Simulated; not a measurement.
# Mg, dhcp: geometry optimisation

Theory: DFT, PBEsol, plane waves (420 eV) with PAW, scalar-relativistic. The PAW files were generated under PBE, with cores re-solved for the functional.

k-point mesh 11×11×3, Fermi-Dirac smearing 0.1 eV, no spin polarisation. Cell and atoms relax.

Starting structure:

```cif
data_structure
_symmetry_space_group_name_H-M 'P 1'
_symmetry_Int_Tables_number 1
_cell_length_a 3.2031
_cell_length_b 3.2031
_cell_length_c 10.4612
_cell_angle_alpha 90.000
_cell_angle_beta 90.000
_cell_angle_gamma 120.000
_cell_volume 92.95
loop_
_atom_site_label
_atom_site_type_symbol
_atom_site_fract_x
_atom_site_fract_y
_atom_site_fract_z
_atom_site_occupancy
Mg1 Mg 0.00000 0.00000 0.00000 1
Mg2 Mg 0.00000 0.00000 0.50000 1
Mg3 Mg 0.33333 0.66667 0.25000 1
Mg4 Mg 0.66667 0.33333 0.75000 1
```

**Question.** What cell does the relaxation end in?

**Answer.** P6_3/mmc with a = 3.176 Å, c = 10.331 Å (c/a = 3.252); 22.57 Å³ per atom against 23.24 at the start (-2.9 %).

**Question.** How much energy does the relaxation gain?

**Answer.** 2.2 meV per atom.

Path of the relaxation (the plane waves are chosen anew near the end, which can shift the energy a little):

| step | E − E(final) (meV/atom) | V (Å³/atom) | P (GPa) | max force (eV/Å) |
| --- | --- | --- | --- | --- |
| 0 | 2.22 | 23.237 | -1.02 | 0.000 |
| 1 | 0.04 | 22.666 | -0.15 | 0.000 |
| 2 | -0.01 | 22.566 | 0.01 | 0.000 |
| 3 | 0.00 | 22.566 | 0.01 | 0.000 |

The PBEsol relaxation behind this (4 atoms in its input) took 3 s on 2 threads of Intel Xeon 6975P-C (Granite Rapids). The host was shared, and the program was a development build.
